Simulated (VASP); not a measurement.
The system is TiSe.

```
Ti Se
1.0
     0.00000    3.10300    3.10300
     3.10300    0.00000    3.10300
     3.10300    3.10300    0.00000
Ti Se
1 1
Direct
  0.00000 0.00000 0.00000
  0.25000 0.25000 0.25000
```

The cell comes from a database or a generator and needn't be the stable form of this composition.

```yaml
Program: VASP 6.6.1
Task: single point
Functional: PBE
Potentials_or_basis: VASP PAW PBE potentials, release 64 (Ti_sv, Se)
Cutoff: 520 eV
k_mesh: 8 × 8 × 8
Occupations: fermi-dirac, width 0.05 eV
Spin: no spin polarisation
```

On this cell: pressure -9.8 GPa; largest force zero by symmetry; band gap on the k mesh none (metal or under the smearing width).

The same run follows on a disturbed copy (atoms moved at random, drawn with an rms of 0.05 Å):

```
Ti Se
1.0
     0.00000    3.10300    3.10300
     3.10300    0.00000    3.10300
     3.10300    3.10300    0.00000
Ti Se
1 1
Direct
  0.00240 0.99970 0.00142
  0.24289 0.24226 0.26553
```

Question: What does the disturbed cell give?

Answer: The energy (extrapolated to zero smearing) moves by +2.8 meV/atom; pressure -9.8 GPa; largest force 0.198 eV/Å; band gap on the k mesh none (metal or under the smearing width).

Forces on the atoms (eV/Å):
```
Ti   0.075  0.058 -0.174
Se  -0.075 -0.058  0.174
```

Stress tensor (GPa, compression positive):
```
-9.74  0.51 -0.16
 0.51 -9.73 -0.22
-0.16 -0.22 -9.80
```

Of two timed runs behind this (PBE single point; inputs of 2 atoms), the shorter took 39 s of wall time and the longer 6.3 min, on one MPI rank of AMD EPYC 7R43 (Zen 3). Launch command: `mpirun -np 1 vasp_std > vasp.out`. The hosts were shared with other jobs, which can slow a run.
